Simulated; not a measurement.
Input and output of a single-point calculation on SnS2 (1T monolayer) (a plane-wave code, r2SCAN+SOC). The cell was relaxed with r2SCAN and then strained (uniaxial -1.0 % along x, other directions held), with the atoms relaxed again with r2SCAN; k points keep the names of the unstrained zone.

Input (YAML):
```yaml
crystal:
  lattice:
    - [3.6338736038, 0.0, 0.0]
    - [-1.8169368019, 3.1788150051, 0.0]
    - [0.0, 0.0, 29.6879249488]
  atoms:
    - { symbol: Sn, position: [0.0, 0.0, 0.3031535554] }
    - { symbol: S, position: [0.3332888484, 0.6665776969, 0.3526110138] }
    - { symbol: S, position: [0.6667111516, 0.3334223031, 0.2536960969] }
  periodic: [true, true, false]
kpoints:
  mp_grid: { grid: [12, 12, 1] }
  band_path:
    path:
      - [0.0, 0.0, 0.0]
      - [0.5, 0.0, 0.0]
      - [0.3333333333, 0.3333333333, 0.0]
      - [0.0, 0.145833, 0.0]
    npoints: 1
hamiltonian:
  xc: r2scan
scf:
  occupations: { method: fixed }
  n_extra_bands: 8
magnetization:
  noncollinear: true
  spin_orbit: true
output:
  forces: true
  stress: true
  eigenvalues: true
  write_density: true
  write_potential: true
  elf: true
  volumetric_format: npy
```

Wall time 11 s on 1 × NVIDIA H100 80GB HBM3 with 2 threads of AMD EPYC 7R13 Processor (Zen 3), on a shared host, load about 2.7 per core; peak host memory 2.2 GiB.

Q: What does the program print?

A: The output, standing remarks left out:
```
Pseudopotential: Sn, paw_fr, valence charge 14, recommended cutoff 500 eV (meta_gga)
Pseudopotential: S, paw_fr, valence charge 6, recommended cutoff 500 eV (meta_gga)
Functional definition: r2SCAN
  parameter k0 = 0.174
  parameter k1 = 0.065
  parameter a1 = 4.9479
  exchange = r2scan_x(k0 = k0, k1 = k1, a1 = a1)
  correlation = r2scan_c
Crystal: 3 atoms, lattice volume = 342.937 Å³
Basis set: ecut = 500 eV, 8785 PW (Γ)
Bands: 34, of which v1, the nominal top of the filled ones, is band 26 counted from 1 (25 counted from 0)
Symmetry: 4 space group operations + 4 with time reversal
Magnetic group: BNS 12.59 (UNI 66)
k-points: 43 of 144
SCF iter   1: HF=-7841.137095 eV  Δρ=1.93e-2  dr2=1.70e0
preconditioner: auto → none  [insulator: Δε(μ)=2.288 eV  ℏωp=10.2 eV]
SCF iter   2: HF=-7840.878835 eV  Δρ=1.16e-2  dr2=3.56e-1
SCF iter   3: HF=-7840.886531 eV  Δρ=5.39e-3  dr2=6.42e-2
SCF iter   4: HF=-7840.894850 eV  Δρ=1.89e-3  dr2=7.03e-3
SCF iter   5: HF=-7840.896234 eV  Δρ=1.50e-4  dr2=8.58e-5
SCF iter   6: HF=-7840.896262 eV  Δρ=3.49e-5  dr2=5.09e-6
SCF iter   7: HF=-7840.896262 eV  Δρ=1.21e-5  dr2=4.46e-7
SCF iter   8: HF=-7840.896262 eV  Δρ=1.21e-6  dr2=6.07e-9
SCF 1 converged in 8 iterations: F = -7840.896262 eV  dr2 = 6.07e-9
WARN: The output density's exchange-correlation potential varies sharply where the density is thin. Do not read a vacuum level from v_tot or v_xc, or from such a field of the output density. […]
SCF converged after 8 iterations
Free energy (F): -7840.896262 eV
Fermi energy:    -7.067743 eV
--- Per-component energies (eV) ---
  E_band       = -477.020614
  E_kinetic    = 399.944463
  E_local      = -33561.401856
  E_nonlocal   = 26.324203
  E_hartree    = 16659.095711
  E_xc         = -555.716293
  E_vxc        = -290.343112
  E_paw        = -5374.787746
  E_vpaw       = -385.194248
  E_vtau       = 15.462003
  E_ewald      = 14565.118417
  E_core_change = 0.526837
--- Forces (eV/Å), atoms counted from 1 ---
  atom   1  Sn      0.00000      0.00000      0.00000
  atom   2  S       0.00000    -0.00131    -0.00287
  atom   3  S       0.00000      0.00131      0.00287
--- 2D stress c σ (N/m, compression-positive) ---
        0.802747       0.000000       0.000000
        0.000000       0.175335       0.000000
        0.000000       0.000000       0.000000
  P = ½ c Tr σ = 0.4890 N/m
```
Only the leading digits can be foreseen; the rest is this run's record.

The file bands.tsv (bands near the Fermi energy, numbered from 0, rounded):
```tsv
# k_distance	band_16	band_17	band_18	band_19	band_20	band_21	band_22	band_23	band_24	band_25	band_26	band_27	band_28	band_29	band_30	band_31	band_32	band_33
# fermi_ev = -7.067743
# [0, 0, 0] at k_distance = 0.000000
# [0.5, 0, 0] at k_distance = 0.995787
# [0.3333333333, 0.3333333333, 0] at k_distance = 1.567823
# [0, 0.145833, 0] at k_distance = 2.474597
# levels_relative_to = fermi_ev
0.000	-0.914	-0.914	-0.592	-0.592	-0.463	-0.463	-0.164	-0.164	-0.095	-0.095	2.978	2.978	4.348	4.348	5.734	5.734	6.120	6.120
0.996	-4.498	-4.498	-2.420	-2.420	-2.063	-2.063	-0.536	-0.536	-0.309	-0.309	1.911	1.911	5.260	5.260	6.831	6.831	6.928	6.928
1.568	-3.741	-3.741	-3.651	-3.651	-3.273	-3.273	-0.688	-0.688	-0.666	-0.666	3.103	3.103	6.653	6.653	6.862	6.862	8.230	8.230
2.475	-1.972	-1.972	-1.088	-1.088	-0.929	-0.929	-0.767	-0.767	0.003	0.003	3.443	3.443	5.177	5.177	5.989	5.989	6.519	6.519
```
In order the rows are Γ, M, K, Γ–M (0.29).

Planar averages along the third cell vector, from rho_z.tsv and v_z.tsv (valence density with its augmentation; electrostatic potential energy of an electron):
```csv
z (Å),ρ (e/Å³),v_es (eV)
3.69,0.0000,0.00
4.09,0.0000,0.00
4.35,0.0001,0.00
4.75,0.0003,-0.01
5.01,0.0007,-0.01
5.41,0.0027,-0.05
5.67,0.0063,-0.11
6.07,0.0227,-0.39
6.47,0.0769,-1.40
6.73,0.1565,-3.31
7.13,0.2953,-8.62
7.39,0.3305,-10.62
7.78,0.3790,-11.74
8.18,0.3985,-11.55
8.44,0.5138,-10.77
8.84,1.0597,-8.21
9.10,1.1163,-7.96
9.50,0.5696,-10.50
9.76,0.4066,-11.44
10.16,0.3852,-11.78
10.56,0.3352,-10.87
10.82,0.3065,-9.19
11.22,0.1777,-3.96
11.48,0.0902,-1.67
11.88,0.0271,-0.47
12.27,0.0076,-0.13
12.53,0.0032,-0.05
12.93,0.0009,-0.02
13.19,0.0004,-0.01
13.59,0.0001,0.00
13.85,0.0000,0.00
14.25,0.0000,0.00
```

r2SCAN+SOC gives an indirect gap of 1.91 eV, from Γ–M (0.29 of the way from Γ) to M; the least direct gap is 2.22 eV at M. The gap is the least over the mesh and the extra points. With the atoms held, the mean in-plane stress is +0.49 N/m (compression positive).

All values are calculated for a non-magnetic cell, which may be hypothetical.
